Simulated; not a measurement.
A free-standing honeycomb monolayer of GaSb at its r2SCAN geometry. The base run uses HSE06 on a modest mesh; each further run changes one setting, sensibly or not. Doubtful ones may also carry a cap on iterations. All numbers are computed, and spin polarisation is off unless an edit sets a moment.

Base input:
```yaml
crystal:
  lattice:
    - [4.3260953433, 0.0, 0.0]
    - [-2.1630476717, 3.7465084664, 0.0]
    - [0.0, 0.0, 24.6]
  atoms:
    - { symbol: Ga, position: [0.3333333333, 0.6666666667, 0.3202174104] }
    - { symbol: Sb, position: [0.6666666667, 0.3333333333, 0.3464492562] }
  periodic: [true, true, false]
kpoints:
  mp_grid: { grid: [6, 6, 1] }
hamiltonian:
  xc: hse06
scf:
  occupations: { method: fixed }
  n_extra_bands: 4
output:
  forces: true
  stress: true
  eigenvalues: true
```

Base results:
```
Basis set: ecut = 420 eV, 7781 PW (Γ)
Symmetry: 6 space group operations
Space group: P3m1 (ITA 156)
k-points: 7 of 36 (time reversal used)
Exchange kernel: α = 0.2500, screened, ω = 0.2079 Å⁻¹, Wigner–Seitz truncation, v(0) = 1046.8522 eV·Å³, q-mesh 6×6×1
hybrid SCF converged: 2 outer / 14 inner (+4 warm-up)
Free energy (F): -10271.778028 eV
Fermi energy:    -5.261060 eV
--- Forces (eV/Å), atoms counted from 1 ---
  atom   1  Ga      0.00000      0.00000    -0.01036
  atom   2  Sb      0.00000      0.00000      0.01070
--- 2D stress c σ (N/m, compression-positive) ---
        0.114546       0.000000       0.000000
        0.000000       0.114546       0.000000
        0.000000       0.000000       0.000000
  P = ½ c Tr σ = 0.1145 N/m
```
The gap over this mesh is 1.599 eV.

Command: `dft run input.yaml --threads 4 --pin off --max-ram 4608MiB --backend cpu --events-out ev --progress --plain --runs-dir out`. It took 2.4 min on 4 threads of Arm Neoverse N1, with other jobs on the host; peak host memory 2.4 GiB.

Question: Predict the outcome of this edit.
```yaml
hamiltonian:
  xc: { exchange: pbe, correlation: pbe, exx: { coeff: 0.1, omega: 0.1 } }
```

Answer: That is 10 % exact exchange, screened with ω = 0.1 1/Å, against HSE06's 25 % screened at 0.208 1/Å. The mean stress moves by +0.4 N/m and the gap on the mesh by -0.333 eV (to 1.266). Totals of different functionals aren't comparable.
Lines that differ from the base's log, and the results:
```
Exchange kernel: α = 0.1000, screened, ω = 0.1000 Å⁻¹, Wigner–Seitz truncation, v(0) = 4215.7453 eV·Å³, q-mesh 6×6×1
hybrid SCF converged: 2 outer / 11 inner (+4 warm-up)
Free energy (F): -10268.916866 eV
Fermi energy:    -5.104983 eV
--- Forces (eV/Å), atoms counted from 1 ---
  atom   1  Ga      0.00000      0.00000    -0.11584
  atom   2  Sb      0.00000      0.00000      0.11587
--- 2D stress c σ (N/m, compression-positive) ---
        0.501318       0.000000       0.000000
        0.000000       0.501318       0.000000
        0.000000       0.000000       0.000000
  P = ½ c Tr σ = 0.5013 N/m
```

Question: The input is altered as follows. How does the run end?
```yaml
hamiltonian:
  xc: { exchange: pbe, correlation: pbe, exx: { coeff: -0.2 } }
```

Answer: It is rejected at once.
```
Error: invalid value for `hamiltonian.xc.exx.coeff`: must be finite and in (0, 1]; got -0.2
```

No spin-orbit coupling is included; it can move band edges with weight on the heavy atoms by tenths of an eV.

The stress of a hybrid is loosely converged in these runs.

The meshes of the hybrids are coarse, so their gaps aren't converged to the digits shown.
